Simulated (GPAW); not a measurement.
CuO:

```
CELL_PARAMETERS angstrom
3.17953 0.00000 0.00000
-1.58977 2.75356 0.00000
0.00000 0.00000 4.43149
ATOMIC_POSITIONS crystal
Cu 0.00000 0.00000 0.00000
Cu 0.00000 0.00000 0.50000
O 0.33333 0.66667 0.25000
O 0.66667 0.33333 0.75000
```

Measurements of this composition are mostly on another form, of space group No. 15.

- Program: GPAW 26.7.0
- Task: relaxation of cell and atoms
- Functional: PBEint
- Potentials or basis: PAW data sets generated in the run's folder for this functional
- Cutoff: 800 eV
- Basis: pw
- k mesh: 6 × 6 × 4
- Occupations: fermi-dirac, width 0.05 eV
- Spin: no spin polarisation

At the start: pressure 2.1 GPa; volume 9.70 Å³/atom.

Problem. Where does the relaxation end?

Solution. Over 22 steps the energy falls by 184.4 meV/atom and the volume is 9.45 Å³/atom (-2.6 %); space group P6_3/mmc (No. 194, to 0.05 Å).

Step by step:
```tsv
step	energy change (eV)	largest force (eV/Å)	pressure (GPa)	volume (Å³)
1	0.0000	0.0000	2.10	38.80
2	-0.0538	0.0000	1.57	38.83
3	-0.1515	0.0000	0.63	38.90
4	-0.2754	0.0000	-0.54	38.97
5	-0.4061	0.0000	-1.70	39.02
6	-0.5272	0.0000	-2.62	39.02
7	-0.6269	0.0000	-3.09	38.93
8	-0.6961	0.0000	-3.00	38.72
9	-0.7343	0.0000	-2.07	38.33
10	-0.7287	0.0000	0.19	37.68
11	-0.7289	0.0000	0.19	37.68
12	-0.7292	0.0000	0.19	37.69
13	-0.7297	0.0000	0.19	37.69
14	-0.7302	0.0000	0.19	37.69
15	-0.7309	0.0000	0.18	37.70
16	-0.7317	0.0000	0.18	37.71
17	-0.7326	0.0000	0.17	37.72
18	-0.7334	0.0000	0.16	37.73
19	-0.7345	0.0000	0.15	37.74
20	-0.7355	0.0000	0.13	37.75
21	-0.7365	0.0000	0.11	37.77
22	-0.7374	0.0000	0.08	37.80
```

Final structure:
```cif
data_structure
_symmetry_space_group_name_H-M 'P 1'
_symmetry_Int_Tables_number 1
_cell_length_a 2.9245
_cell_length_b 2.9245
_cell_length_c 5.1031
_cell_angle_alpha 90.000
_cell_angle_beta 90.000
_cell_angle_gamma 120.000
_cell_volume 37.80
loop_
_atom_site_label
_atom_site_type_symbol
_atom_site_fract_x
_atom_site_fract_y
_atom_site_fract_z
_atom_site_occupancy
Cu1 Cu 0.00000 0.00000 0.00000 1
Cu2 Cu 0.00000 0.00000 0.50000 1
O1 O 0.33333 0.66667 0.25000 1
O2 O 0.66667 0.33333 0.75000 1
```

Caveat: the k mesh is coarse (spacing up to 0.38 Å⁻¹), so the values aren't converged; with this Cu data set, volumes or pressures lay over 1.5 % or 2 GPa off other programs in two to four cells of ten; the real-space grid changes only in steps as the cell moves; the run has no spin polarisation.

Run time: the PBEint cell relaxation behind this (4 atoms in its input) took 4.2 min of wall time on one thread of AMD EPYC 9R45 (Zen 5). The host was shared with other jobs.
